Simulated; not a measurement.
Theory: DFT PBE, scalar-relativistic, plane waves, PAW. All cells share a 420 eV cutoff and Γ-centred k meshes spaced about 0.3 Å⁻¹ or finer (0.25 for metals, 2π included). No spin polarisation.

Temperature and zero-point effects are left out.

Compare these two cells of Ge2Cl, each relaxed at this level.

A.

```cif
data_structure
_symmetry_space_group_name_H-M 'R-3m:H'
_symmetry_Int_Tables_number 166
_cell_length_a 4.1265
_cell_length_b 4.1265
_cell_length_c 35.4183
_cell_angle_alpha 90.000
_cell_angle_beta 90.000
_cell_angle_gamma 120.000
_cell_volume 522.31
loop_
_atom_site_label
_atom_site_type_symbol
_atom_site_symmetry_multiplicity
_atom_site_Wyckoff_symbol
_atom_site_fract_x
_atom_site_fract_y
_atom_site_fract_z
_atom_site_occupancy
Ge1 Ge 6 c 0.33333 0.66667 0.94288 1
Ge2 Ge 6 c 0.33333 0.66667 0.70183 1
Cl1 Cl 6 c 0.33333 0.66667 0.88136 1
```

B.

```cif
data_structure
_symmetry_space_group_name_H-M 'P-3m1'
_symmetry_Int_Tables_number 164
_cell_length_a 4.1267
_cell_length_b 4.1267
_cell_length_c 11.7926
_cell_angle_alpha 90.000
_cell_angle_beta 90.000
_cell_angle_gamma 120.000
_cell_volume 173.92
loop_
_atom_site_label
_atom_site_type_symbol
_atom_site_symmetry_multiplicity
_atom_site_Wyckoff_symbol
_atom_site_fract_x
_atom_site_fract_y
_atom_site_fract_z
_atom_site_occupancy
Ge1 Ge 2 d 0.33333 0.66667 0.17156 1
Ge2 Ge 2 c 0.00000 0.00000 0.10562 1
Cl1 Cl 2 d 0.33333 0.66667 0.35636 1
```

Question: Which form is favoured at zero pressure, and by what margin per atom?

Answer: They are level within the accuracy (under 1 meV/atom apart). A has space group R-3m (No. 166), 29.0 Å³/atom and no gap on its mesh; B has space group P-3m1 (No. 164), 29.0 Å³/atom and no gap. Counting Cl atoms around Ge (those within 1.25 times the shortest such distance or 1.15 times the sum of covalent radii; the shortest distance is added where it is long for a bond; a slash parts the counts of unlike sites), A and B both have Ge 1/3 from 3.8 Å. A and B both hold Ge–Ge nets. Both come from trial cells of a structure search.

No dispersion correction is applied, so the spacing and binding between layers, chains or molecules are poorly described (R-3m, P-3m1), and this can change margins and order among such cells. The zero gap of P-3m1 may come from the functional, which often closes small gaps, or the cell may be a true semimetal. With atoms moved at random, B came back. A had no clear such test and can be a saddle point.

The two cells are best read as stacking variants of one compound. In both, the coordinates give the same slab: two buckled germanium layers joined by vertical Ge–Ge bonds and capped by chlorine on each face. Half the germanium atoms bind three Ge and one Cl, the other half four Ge; the three Cl at 3.8 Å from the latter are non-bonded neighbours. Only the lateral shift between successive slabs differs. Chlorine layers face each other across the gap in staggered positions in both forms, so the covalent framework and the closest interslab contacts are nearly unchanged, which explains the near-degeneracy and equal volumes.

Every germanium has four bonds and every chlorine one, so the missing gap doesn't point to dangling bonds. It more probably reflects overlap between Ge–Ge bonding and antibonding bands, akin to the gap closure this functional gives for bulk germanium. The comparison leaves open whether either stacking would survive disproportionation into germanium and a higher chloride.

Wall times, where recorded: PBE cell relaxation (2 runs, 6 atoms), 7.3 to 18 min each on one thread; PBE phonon run, 19 min on 3 threads. They ran on Intel Xeon at 2.5 GHz (Skylake/Cascade Lake). Launch command of the longest: `dft run input.yaml --threads 3 --pin off --max-ram 7680MiB --backend cpu --events-out ev --progress --plain --runs-dir out`. Each time covers all that its run computed. The hosts were shared with other jobs. The program was a development build.
